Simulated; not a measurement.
# EuZn (CsCl type): a single-point run

The task is a single-point run on EuZn (CsCl type). The structure is shown as the input types it.

Computed with an electronic-structure code (DFT PBE+U, scalar-relativistic, plane waves, PAW, unless a step's input says otherwise).

1 further run of the same task is left out (set aside as unsound or not needed).

## 1. The structure to begin with

Symmetry: Pm-3m, No. 221, cubic system. Conventional cell: a = 3.808 Å, b = 3.808 Å, c = 3.808 Å, α = 90.00°, β = 90.00°, γ = 90.00°. Eu (site symmetry m-3m) is surrounded by 8 Zn at 3.30 Å. Zn (site symmetry m-3m) has 8 Eu at 3.30 Å as nearest neighbours.

Coordinates:

```
CELL_PARAMETERS angstrom
3.80800 0.00000 0.00000
0.00000 3.80800 0.00000
0.00000 0.00000 3.80800
ATOMIC_POSITIONS crystal
Eu 0.00000 0.00000 0.00000
Zn 0.50000 0.50000 0.50000
```

## 2. The run

The input, input.yaml:

```yaml
crystal:
  lattice:
    - [3.8079979286, 0.0, 0.0]
    - [0.0, 3.8079979286, 0.0]
    - [0.0, 0.0, 3.8079979286]
  atoms:
    - { symbol: Eu, position: [0.0, 0.0, 0.0], spin: 7.0 }
    - { symbol: Zn, position: [0.5, 0.5, 0.5] }
basis:
  ecutwfc: 420
  ecutrho_ratio: 4
kpoints:
  mp_grid: { grid: [1, 1, 1] }
hamiltonian:
  xc: pbe
  hubbard: { sites: [{ species: Eu, l: f, u_eff: 6.0 }] }
scf:
  occupations: { method: gaussian, width: 0.05 }
  max_iter: 50
output:
  forces: true
  stress: true
magnetization:
  spin_polarized: true
```

Command:

```
dft run input.yaml --threads 4 --pin off --max-ram 6144MiB --backend cpu --events-out ev --progress --plain --runs-dir out
```

The log of the run:

```text
Warning: crystal.symmetry: left for the order of Eu's open 4f shell — unitary ops 48 → 1 (the run's iterations solve that shell at the Γ point alone, where a group saves them nothing, and its lowest order is sought among those that keep no operation: nothing is wrong with the run, but its result does not have the whole symmetry of the cell. A relaxation that reads its state is made as that stands; a phonon run, and another relaxation or dynamics that doesn't go on from its input's single point (magnetization.spin_polarized), keeps its input's symmetry and loses the order: type crystal.symmetry.detect: false there, as far as it allows that. To keep the whole group here type crystal.symmetry.detect: true: the run then seeks the lowest of the orders that the group keeps, and can end higher)
Warning: RAYON_NUM_THREADS=4 ignored (pool sized by the plan → 4); use --threads N
Eu: projections on atomic orbitals take those of the free atom [Kr 4d10] 4f7 5s2 5p6 5d0 6s2, of charge +0.00 (hamiltonian.pseudopotentials.projection_atoms); the dataset's partial waves leave at most 1.0e-3 of an orbital's norm unspanned inside its sphere
Zn: projections on atomic orbitals take those of the free atom [Ar] 3d10 4s2, of charge +0.00 (hamiltonian.pseudopotentials.projection_atoms); the dataset's partial waves leave at most 6.8e-7 of an orbital's norm unspanned inside its sphere
Engine: dft, aarch64-unknown-linux-gnu
Pseudopotentials: kind: paw
Pseudopotential: Eu, paw, valence charge 17, recommended cutoff 420 eV (normal), Eu.paw
Pseudopotential: Zn, paw, valence charge 12, recommended cutoff 420 eV (normal), Zn.paw
Functional definition: PBE
  parameter kappa = 0.804
  parameter beta = 0.06672455060314922
  exchange = pbe_x(kappa = kappa, mu = beta*pi^2/3)
  correlation = pbe_c(beta = beta)
Crystal: 2 atoms, lattice volume = 55.219 Å³
Basis set: ecut = 420 eV, 1045 PW (Γ), exchange–correlation on 54×54×54 points (8 copies of the dense FFT grid, shifted against one another)
Bands: 22, of which v1, the nominal top of the filled ones, is band 15 counted from 1 (14 counted from 0)
Symmetry: 1 space group operations
k-points: 1
Non-local potential: Eu, projectors of the file, l = 0: 3, l = 1: 2, l = 2: 2, l = 3: 3
Non-local potential: Zn, projectors of the file, l = 0: 2, l = 1: 2, l = 2: 3, l = 3: 1
PAW form: soft (Blöchl's): semilocal exchange-correlation on the pseudo side does not see the compensation charge
PAW one-centre angular grid: Eu, 590 points (default); XC on 64 Gauss nodes
PAW one-centre angular grid: Zn, 590 points (default); XC on 64 Gauss nodes
Initial density: superposition of atomic densities (chi_scale 0.1, normalization cell)
Starting moments: Σ|m| = 7 μB on 1 of 2 sites
Initial wavefunctions: pseudopotential atomic-orbital guess
Functional: x = pbe(κ = 0.804, μ = 0.2195149727645171), c = pbe(β = 0.06672455060314922)
SCF iter   1: F=—  HF=-12085.130078 eV  |F-HF|=—  |Δ(HF+E_count)|=         —  Δρ=8.14e-2 (↑8.14e-2 ↓3.15e-2)  dr2=7.03e0  dr2_m=1.10e0  M=8.624 μB ∫|m|=8.634 μB  β_m=0.30  ethr=3.10e-3  ⟨swp⟩=6.0  Hψ=201  notcnv=0
Mixer restart at iter 1: flushing history
preconditioner: auto → Resta (q_TF=auto, 2.451 Å⁻¹)  ε∞=4.9  [insulator: Δε(μ)=0.078 eV  Ē_g=13.183 eV  σ=0.050 eV  W_gap=0.72  n_scr=18 (ndim 8)  ℏωp=26.0 eV  f_vac=0.000  D(μ)=17.46/eV (n_scr^D=436)  ε∞_Penn≈4.9]
spin=Collinear: Resta preconditioning applied to the charge; magnetization (m = ρ↑ − ρ↓) channel mixes plain (no charge-response kernel on spin).
SCF iter   2: F=—  HF=-12086.050139 eV  |F-HF|=—  |Δ(HF+E_count)|=   9.20e-1  Δρ=4.38e-2 (↑4.38e-2 ↓1.97e-2)  dr2=2.18e0  dr2_m=3.71e-1  M=9.000 μB ∫|m|=9.000 μB  β_m=0.40  ethr=3.10e-3  ⟨swp⟩=3.0  Hψ=107  notcnv=0  defer=4
SCF iter   3: F=—  HF=-12086.722676 eV  |F-HF|=—  |Δ(HF+E_count)|=   6.73e-1  Δρ=2.32e-2 (↑2.32e-2 ↓9.92e-3)  dr2=8.68e-1  dr2_m=8.27e-2  M=9.000 μB ∫|m|=9.003 μB  β_m=0.52  ethr=3.10e-3  ⟨swp⟩=3.5  Hψ=96  notcnv=0  defer=4
SCF iter   4: F=—  HF=-12086.820015 eV  |F-HF|=—  |Δ(HF+E_count)|=   9.73e-2  Δρ=5.56e-3 (↑5.07e-3 ↓5.56e-3)  dr2=4.40e-2  dr2_m=5.30e-3  M=9.000 μB ∫|m|=9.025 μB  β_m=0.65  ethr=2.99e-3  ⟨swp⟩=3.5  Hψ=85  notcnv=0  defer=4
SCF iter   5: F=—  HF=-12086.822944 eV  |F-HF|=—  |Δ(HF+E_count)|=   2.93e-3  Δρ=3.04e-3 (↑3.04e-3 ↓2.18e-3)  dr2=6.53e-3  dr2_m=1.60e-3  M=9.000 μB ∫|m|=9.027 μB  β_m=0.65  ethr=1.52e-4  ⟨swp⟩=2.5  Hψ=98  notcnv=0  defer=4
SCF iter   6: F=—  HF=-12086.826636 eV  |F-HF|=—  |Δ(HF+E_count)|=   3.69e-3  Δρ=7.39e-4 (↑6.23e-4 ↓7.39e-4)  dr2=6.15e-4  dr2_m=3.37e-5  M=9.000 μB ∫|m|=9.027 μB  β_m=0.76  ethr=2.25e-5  ⟨swp⟩=2.5  Hψ=80  notcnv=0  defer=4
SCF iter   7: F=—  HF=-12086.826813 eV  |F-HF|=—  |Δ(HF+E_count)|=   1.76e-4  Δρ=1.54e-4 (↑1.54e-4 ↓1.46e-4)  dr2=2.98e-5  dr2_m=2.78e-6  M=9.000 μB ∫|m|=9.027 μB  β_m=0.79  ethr=2.12e-6  ⟨swp⟩=2.0  Hψ=77  notcnv=0  defer=4
SCF iter   8: F=—  HF=-12086.826845 eV  |F-HF|=—  |Δ(HF+E_count)|=   3.18e-5  Δρ=4.81e-5 (↑4.81e-5 ↓4.70e-5)  dr2=2.32e-6  dr2_m=4.03e-7  M=9.000 μB ∫|m|=9.027 μB  β_m=0.89  ethr=1.03e-7  ⟨swp⟩=2.0  Hψ=73  notcnv=0  defer=4
SCF iter   9: F=—  HF=-12086.826849 eV  |F-HF|=—  |Δ(HF+E_count)|=   4.91e-6  Δρ=1.20e-5 (↑1.20e-5 ↓8.80e-6)  dr2=1.71e-7  dr2_m=1.74e-8  M=9.000 μB ∫|m|=9.027 μB  β_m=0.95  ethr=8.00e-9  ⟨swp⟩=2.0  Hψ=73  notcnv=0  defer=4
SCF iter  10: F=—  HF=-12086.826850 eV  |F-HF|=—  |Δ(HF+E_count)|=   9.82e-8  Δρ=1.34e-5 (↑1.34e-5 ↓1.40e-6)  dr2=9.69e-8  dr2_m=2.20e-8  M=9.000 μB ∫|m|=9.027 μB  β_m=0.74  ethr=3.45e-10  ⟨swp⟩=7.0  Hψ=240  notcnv=0
SCF iter  11: F=-12086.826850 eV  HF=-12086.826850 eV  |F-HF|=1.46e-9  |Δ(HF+E_count)|=   4.05e-8  Δρ=1.65e-6 (↑1.65e-6 ↓1.05e-6)  dr2=1.68e-9  dr2_m=3.37e-10  M=9.000 μB ∫|m|=9.027 μB  ethr=3.34e-10  ⟨swp⟩=5.5  Hψ=164  notcnv=0
SCF 1 converged in 11 iterations: F = -12086.826850 eV  dr2 = 1.68e-9
SCF converged after 11 iterations
Magnetization: 9.0000 μB (19.0000 up, 10.0000 down)
Absolute magnetization: 9.0317 μB (∫|ρ↑−ρ↓|, with the PAW one-centre terms)
Spin contamination: 0.0103 ħ² per cell (⟨S²⟩ above its minimum at these occupations)
Per-site moments (μB) at R_I (Å): [(7.633483253114518, 1.360351964287025), (0.13560380683097703, 1.360351964287025)]
Free energy (F): -12086.826850 eV
Harris-Foulkes:  -12086.826850 eV  (|F-HF|=1.46e-9)
Internal energy: -12086.826850 eV  (E = F + TS)
E sigma→0 (E₀):  -12086.826850 eV
Fermi energy:    11.341974 eV
--- Per-component energies (eV) ---
  E_band       = -4.024099
  E_kinetic    = 486.247379
  E_local      = -3691.154140  (includes V_loc(G=0)·N_el)
  E_nonlocal   = 1084.169005
  E_hartree    = 1506.367152
  E_xc         = -315.825262
  E_vxc        = -256.602708  (∫ρ·V_xc dr)
  E_hubbard    = 0.138814  (on-site DFT+U / exact-exchange correction)
  E_vhub       = -20.595840  (the Hubbard potential's part of the band-sum identity)
  E_paw        = -8215.315672  (= ΣΔE_a)
  E_vpaw       = -618.819019  (= ΣTr[D̂ρ^β])
  E_aug_tail   = -0.000331  (compensation charges beyond the density's cutoff)
  E_ewald      = -2941.453794
  E_smearing   = -0.000000  (= −TS)
  E_closure    = -0.000000  (closes the sum)
  Σ components = -12086.826850   (vs F -12086.826850, Δ=0.00e0)
--- Forces (eV/Å), atoms counted from 1 ---
  atom   1  Eu     0.00000023    -0.00000060    -0.00000040
  atom   2  Zn     0.00000001     0.00000003     0.00000004
  max |Σ_I F_I| component: 5.69e-7 eV/Å
--- Stress (GPa, compression-positive) ---
       -8.530762       0.000000      -0.000000
       -0.000000      -8.530763       0.000000
       -0.000000       0.000000      -8.530761
  P = ⅓ Tr σ = -8.5308 GPa (-85.308 kbar)
--- Band table (eV) ---
  k-point 0 ↑: bands = ["-29.6732", "-8.5154", "-8.5154", "-8.5154", "0.8485", "0.8485", "0.9884", "0.9884", "0.9884", "2.6579", "8.3806", "8.3806", "8.3806", "8.4249", "8.4249", "8.4249", "8.5023", "10.1544", "10.1544", "13.5977", "13.5977", "13.5977"]
  k-point 0 ↓: bands = ["-26.3230", "-5.7959", "-5.7959", "-5.7959", "0.9512", "0.9512", "1.0067", "1.0067", "1.0067", "3.4359", "12.5296", "12.5296", "13.8440", "13.8440", "13.8440", "16.8521", "16.8521", "16.8521", "17.7792", "19.0123", "19.0123", "19.0123"]
Occupation matrices written to <dir>
```

It took 0.83 s on 4 threads of Arm Neoverse V2, shared host; peak memory 0.34 GiB.

## 3. Can this be trusted?

The run converged and reported no error, with warnings (stability check not made, symmetry narrowed by open shell). Its log warns: «crystal.symmetry: left for the order of Eu's open 4f shell — unitary ops 48 → 1 (the run's iterations solve that shell at the Γ point alone ...»

Look at the input: kpoints.mp_grid.grid is [1, 1, 1]. One k-point can't sample the Brillouin zone of so small a cell.

Run again and compare: set kpoints.mp_grid.grid to [8, 8, 8].

## 4. A check with that setting changed

Besides the cure, the input differs in scf.max_iter, scf.lower_state_search, output requests, the start file.

Edit input.yaml of step 2 so:

```diff
@@ -12,3 +12,3 @@
 kpoints:
-  mp_grid: { grid: [1, 1, 1] }
+  mp_grid: { grid: [8, 8, 8] }
 hamiltonian:
@@ -18,3 +18,3 @@
   occupations: { method: gaussian, width: 0.05 }
-  max_iter: 50
+  lower_state_search: "off"
 output:
@@ -22,3 +22,12 @@
   stress: true
+  eigenvalues: true
+  populations: true
+  hubbard: { sites: [{ species: Eu, l: f }] }
 magnetization:
   spin_polarized: true
+checkpoint:
+  read: start.run
+  write: ck
+  compress: false
+  write_wavefunctions: false
+  write_every: 100000
```

Command:

```
dft run input.yaml --threads 4 --pin off --max-ram 6144MiB --backend cpu --events-out ev --progress --plain --runs-dir out
```

From the output:

```text
[...]
Basis set: ecut = 420 eV, 1045 PW (Γ), exchange–correlation on 54×54×54 points (8 copies of the dense FFT grid, shifted against one another)
[...]
Magnetic group: BNS 221.92 (UNI 1594), of the structure as read, at distance tolerance 3.8e-5 Å
k-points: 35 of 512
[...]
SCF iter   1: F=—  HF=-12085.815196 eV  |F-HF|=—  |Δ(HF+E_count)|=         —  Δρ=8.67e-4 (↑8.67e-4 ↓6.91e-4)  dr2=5.06e-4  dr2_m=2.11e-4  M=7.225 μB ∫|m|=7.227 μB  β_m=0.30  ethr=1.72e-6  ⟨swp⟩=2.6  Hψ=10572  notcnv=0
preconditioner: auto → Kerker (q_TF=auto, 2.451 Å⁻¹)  [metal: Δε(μ)=0.026 eV  Ē_g=12.570 eV  σ=0.050 eV  W_gap=0.27  n_scr=18 (ndim 8)  ℏωp=26.0 eV  f_vac=0.000  D(μ)=1.10/eV (n_scr^D=6)]
[...]
SCF iter   2: F=—  HF=-12085.815659 eV  |F-HF|=—  |Δ(HF+E_count)|=   4.64e-4  Δρ=6.84e-4 (↑6.84e-4 ↓5.48e-4)  dr2=3.44e-4  dr2_m=1.25e-4  M=7.222 μB ∫|m|=7.225 μB  β_m=0.60  ethr=1.72e-6  ⟨swp⟩=1.8  Hψ=1679  notcnv=0
[...]
SCF iter   6: F=—  HF=-12085.816380 eV  |F-HF|=—  |Δ(HF+E_count)|=   2.17e-7  Δρ=1.30e-5 (↑1.30e-5 ↓1.03e-5)  dr2=1.31e-7  dr2_m=2.45e-8  M=7.213 μB ∫|m|=7.216 μB  β_m=0.59  ethr=3.45e-10  ⟨swp⟩=6.8  Hψ=7367  notcnv=0
SCF iter   7: F=-12085.816380 eV  HF=-12085.816380 eV  |F-HF|=2.20e-8  |Δ(HF+E_count)|=   2.25e-8  Δρ=3.75e-6 (↑3.14e-6 ↓3.75e-6)  dr2=7.96e-9  dr2_m=3.64e-9  M=7.213 μB ∫|m|=7.216 μB  ethr=3.45e-10  ⟨swp⟩=5.4  Hψ=6119  notcnv=0
[...]
SCF converged after 7 iterations
Magnetization: 7.2129 μB (18.1065 up, 10.8935 down)
[...]
Free energy (F): -12085.816380 eV
[...]
E sigma→0 (E₀):  -12085.815820 eV
[...]
Fermi energy:    9.691811 eV
[...]
  P = ⅓ Tr σ = 0.0991 GPa (0.991 kbar)
[...]
```

It took 2.4 s on 4 threads of Arm Neoverse V2, shared host; peak memory 0.44 GiB.

```tsv
run	ending	energy change	pressure (GPa)	gap (eV)	abs. moment (μB)	force (eV/Å)	cycles	time
first try	converged	-505.2 meV/atom	-8.5	2.38	9.03	0.00	11	0.83 s
second try	converged	0	0.1	0.00	7.22	0.00	-	2.4 s
```

## 5. Results

| quantity | value |
| --- | --- |
| first try | converged, 11 SCF cycles |
| fault in the input | one k-point |
| second try | converged, 7 SCF cycles |
| energy (zero set by the potentials) | -12085.8164 eV |
| pressure | 0.10 GPa |
| gap on the mesh | none (metal on this mesh) |
| absolute moment | 7.22 μB |
| largest force | 0.000 eV/Å |

What this shows: Both runs converge, but the first lies -505.2 meV/atom from the second; on mending, the pressure goes from -8.5 to 0.1 GPa, the gap on the mesh closes (it was 2.38 eV), the absolute moment goes from 9.03 to 7.22 μB. The second, on usual settings, is the one to trust of the two, though its own convergence isn't tested here.
